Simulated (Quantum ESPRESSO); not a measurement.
# HfGe (Pm-3m) in Quantum ESPRESSO: notebook, part 2 of 3

Quantum ESPRESSO 7.5. Earlier steps stand in the parts before.

## (3) Wannier functions, PBEsol

File pw.in:

```
&CONTROL
  calculation = 'scf'
  prefix = 'pwscf'
  outdir = './tmp'
  pseudo_dir = './pseudo'
  tprnfor = .true.
  tstress = .true.
  disk_io = 'low'
/
&SYSTEM
  ibrav = 0
  nat = 2
  ntyp = 2
  ecutwfc = 45
  ecutrho = 360
  nbnd = 20
  occupations = 'smearing'
  smearing = 'fd'
  degauss = 0.00367493
/
&ELECTRONS
  conv_thr = 4d-10
  electron_maxstep = 120
  mixing_beta = 0.5
/
ATOMIC_SPECIES
Hf   178.4900 hf_pbesol_v1.uspp.F.UPF
Ge    72.6300 ge_pbesol_v1.4.uspp.F.UPF
CELL_PARAMETERS angstrom
   3.5957693100    0.0000000000    0.0000000000
   0.0000000000    3.5957693100    0.0000000000
   0.0000000000    0.0000000000    3.5957693100
ATOMIC_POSITIONS angstrom
Hf     0.0000000000    0.0000000000    0.0000000000
Ge     1.7978846550    1.7978846550    1.7978846550
K_POINTS automatic
6 6 6 0 0 0
```

nscf.in is that of step 2.

File pw2wan.in:

```
&INPUTPP
  prefix = 'pwscf'
  outdir = './tmp'
  seedname = 'w'
  write_mmn = .true.
  write_amn = .true.
/
```

bands.in is that of step 2.

Changes to w.win since step 2:

```diff
@@ -7,3 +7,3 @@
 dis_conv_tol = 1.0d-9
-num_iter = 1200
+num_iter = 0
 search_shells = 100
```

Potentials or basis: GBRV 1.5 PBEsol.

The run is started by

```console
$ OMP_NUM_THREADS=1 pw.x -in pw.in > pw.out
$ OMP_NUM_THREADS=1 pw.x -in nscf.in > nscf.out
$ wannier90.x -pp w
$ OMP_NUM_THREADS=1 pw2wannier90.x -in pw2wan.in > pw2wan.out
$ wannier90.x w
$ OMP_NUM_THREADS=1 pw.x -in bands.in > bands.out
```

pw.out:

```text
This program is part of the open-source Quantum ESPRESSO suite
     for quantum simulation of materials; please cite
[... 9 lines left out ...]
     --------------------
     sticks:   dense  smooth     PW     G-vecs:    dense   smooth      PW
     Sum        1321     665    213                36257    12893    2205

     Using Slab Decomposition

     bravais-lattice index     =            0
     lattice parameter (alat)  =       6.7950  a.u.
     unit-cell volume          =     313.7416 (a.u.)^3
     number of atoms/cell      =            2
     number of atomic types    =            2
     number of electrons       =        26.00
     number of Kohn-Sham states=           20
     kinetic-energy cutoff     =      45.0000  Ry
     charge density cutoff     =     360.0000  Ry
     scf convergence threshold =      4.0E-10
     mixing beta               =       0.5000
     number of iterations used =            8  plain     mixing
     Exchange-correlation= SLA  PW   PSX  PSC
                           (   1   4  10   8   0   0   0)

     celldm(1)=   6.795019  celldm(2)=   0.000000  celldm(3)=   0.000000
     celldm(4)=   0.000000  celldm(5)=   0.000000  celldm(6)=   0.000000

     crystal axes: (cart. coord. in units of alat)
               a(1) = (   1.000000   0.000000   0.000000 )
               a(2) = (   0.000000   1.000000   0.000000 )
               a(3) = (   0.000000   0.000000   1.000000 )

     reciprocal axes: (cart. coord. in units 2 pi/alat)
               b(1) = (  1.000000  0.000000  0.000000 )
               b(2) = (  0.000000  1.000000  0.000000 )
               b(3) = (  0.000000  0.000000  1.000000 )

     PseudoPot. # 1 for Hf read from file:
     hf_pbesol_v1.uspp.F.UPF
[... 78 lines left out ...]

     iteration #  1     ecut=    45.00 Ry     beta= 0.50
     Davidson diagonalization with overlap
     ethr =  1.00E-02,  avg # of iterations =  3.2

     negative rho (up, down):  1.110E-01 0.000E+00
[... 76 lines left out ...]
     iteration # 10     ecut=    45.00 Ry     beta= 0.50
     Davidson diagonalization with overlap
     ethr =  8.96E-11,  avg # of iterations =  2.0

     negative rho (up, down):  1.128E-01 0.000E+00

     End of self-consistent calculation

          k = 0.0000 0.0000 0.0000 (  1575 PWs)   bands (ev):

   -51.6600 -20.1620 -20.1620 -20.1620 -13.0884 -13.0884 -13.0827 -13.0827
   -13.0827   0.7803  10.0746  10.0746  12.5224  12.5224  12.5224  13.8191
    13.8943  13.8943  13.8943  21.1275
[... 105 lines left out ...]
   -51.6511 -20.2562 -20.2562 -20.2257 -13.0899 -13.0884 -13.0884 -13.0669
   -13.0628   4.3225   7.8248   7.8248   8.8865  11.8890  13.5433  13.5433
    15.3303  15.6730  17.5705  18.9437

          k =-0.5000-0.5000-0.5000 (  1568 PWs)   bands (ev):

   -51.6503 -20.2531 -20.2531 -20.2531 -13.0886 -13.0886 -13.0886 -13.0627
   -13.0627   4.9810   7.6490   7.6490   7.6490  14.0016  14.0016  14.0016
    15.3589  15.3589  16.4648  17.8622

     the Fermi energy is    11.1304 ev

!    total energy              =    -371.72154227 Ry
     estimated scf accuracy    <          9.3E-11 Ry
     smearing contrib. (-TS)   =      -0.00219947 Ry
     internal energy E=F+TS    =    -371.71934280 Ry

     The total energy is F=E-TS. E is the sum of the following terms:
     one-electron contribution =    -148.64278652 Ry
     hartree contribution      =      91.18995065 Ry
     xc contribution           =    -132.64352809 Ry
     ewald contribution        =    -181.62297884 Ry

     convergence has been achieved in  10 iterations

     negative rho (up, down):  1.128E-01 0.000E+00

     Forces acting on atoms (cartesian axes, Ry/au):

     atom    1 type  1   force =     0.00000000    0.00000000    0.00000000
     atom    2 type  2   force =     0.00000000    0.00000000    0.00000000

     Total force =     0.000000     Total SCF correction =     0.000000

     Computing stress (Cartesian axis) and pressure

     negative rho (up, down):  1.128E-01 0.000E+00
          total   stress  (Ry/bohr**3)                   (kbar)     P=     -192.88
  -0.00131120   0.00000000   0.00000000         -192.88        0.00        0.00
   0.00000000  -0.00131120   0.00000000            0.00     -192.88        0.00
   0.00000000   0.00000000  -0.00131120            0.00        0.00     -192.88

=------------------------------------------------------------------------------=
   JOB DONE.
=------------------------------------------------------------------------------=
```

w-pp.out:

```text
----------------------------------------------------+
 |                           b_k Directions (Ang^-1)                          |
 |                           -----------------------                          |
 |            No.           x           y           z                         |
 |            ---        --------------------------------                     |
 |             1         0.000000    0.000000    0.436846                     |
 |             2         0.000000    0.436846    0.000000                     |
 |             3         0.436846    0.000000    0.000000                     |
 +----------------------------------------------------------------------------+

 Time to get kmesh              0.097 (sec)
 *============================================================================*
 |                              MEMORY ESTIMATE                               |
 *============================================================================*
 |                        Disentanglement            4.61 Mb                  |
 |                            Wannierise:            3.16 Mb                  |
 |                          plot_wannier:            3.16 Mb                  |
 *----------------------------------------------------------------------------*

 Starting a new Wannier90 calculation ...

 Time to write kmesh            0.106 (sec)

 Exiting... w.nnkp written.
```

Wall time 1.9 min (1 thread of Intel Xeon Platinum 8259CL at 2.50GHz (Skylake/Cascade Lake), shared host); peak memory 0.29 GiB.

Results:

* Free energy: -5057.5292 eV
* Pressure: -19.3 GPa
* Band gap on the k mesh: none (metal or under the smearing width)
* Total Wannier spread: 25.93 Å² over 13 functions
* RMS miss of the Wannier bands: 0.046 eV

Levels at the corners of the path, in eV from the Fermi level:
| point | band 9 | band 10 | band 11 | band 12 | band 13 | band 14 | band 15 | band 16 | band 17 | band 18 |
| --- | --- | --- | --- | --- | --- | --- | --- | --- | --- | --- |
| Γ | -24.21 | -10.35 | -1.06 | -1.06 | 1.39 | 1.39 | 1.39 | 2.69 | 2.76 | 2.76 |
| X | -24.20 | -8.40 | -5.55 | -0.37 | -0.37 | -0.36 | 3.00 | 3.83 | 5.67 | 6.30 |
| M | -24.19 | -7.84 | -2.69 | -2.69 | -1.72 | 1.35 | 1.35 | 2.72 | 3.23 | 4.12 |
| Γ | -24.21 | -10.35 | -1.06 | -1.06 | 1.39 | 1.39 | 1.39 | 2.69 | 2.76 | 2.76 |
| R | -24.19 | -6.15 | -3.48 | -3.48 | -3.48 | 2.87 | 2.87 | 2.87 | 4.23 | 4.23 |
| X | -24.20 | -8.40 | -5.55 | -0.37 | -0.37 | -0.36 | 3.00 | 3.83 | 5.67 | 6.30 |
| M | -24.19 | -7.84 | -2.69 | -2.69 | -1.72 | 1.35 | 1.35 | 2.72 | 3.23 | 4.12 |
| R | -24.19 | -6.15 | -3.48 | -3.48 | -3.48 | 2.87 | 2.87 | 2.87 | 4.23 | 4.23 |

Wannier functions:
```tsv
function	nearest atom	distance (Å)	spread (Å²)	on-site energy from the reference level (eV)
1	1 Hf	0.00	2.61	2.02
2	1 Hf	0.00	3.15	8.04
3	1 Hf	0.00	3.17	8.02
4	1 Hf	0.00	3.22	7.97
5	1 Hf	0.00	1.49	2.01
6	1 Hf	0.00	1.60	2.02
7	1 Hf	0.00	1.61	2.02
8	1 Hf	0.00	1.49	2.01
9	1 Hf	0.00	1.59	2.03
10	2 Ge	0.00	1.21	-5.99
11	2 Ge	0.00	1.60	2.69
12	2 Ge	0.00	1.59	2.72
13	2 Ge	0.00	1.59	2.72
```

Parts of the spread (Å²): invariant 15.50, diagonal 0.000, off-diagonal 10.44, total 25.93. Against the direct bands the interpolation misses by 46 meV (root mean square) and 377 meV at most, for states up to 1 eV over the reference level.

Caveat: spin-orbit coupling is left out, which moves the levels of the heavy elements.

(Continued in part 3 of 3.)
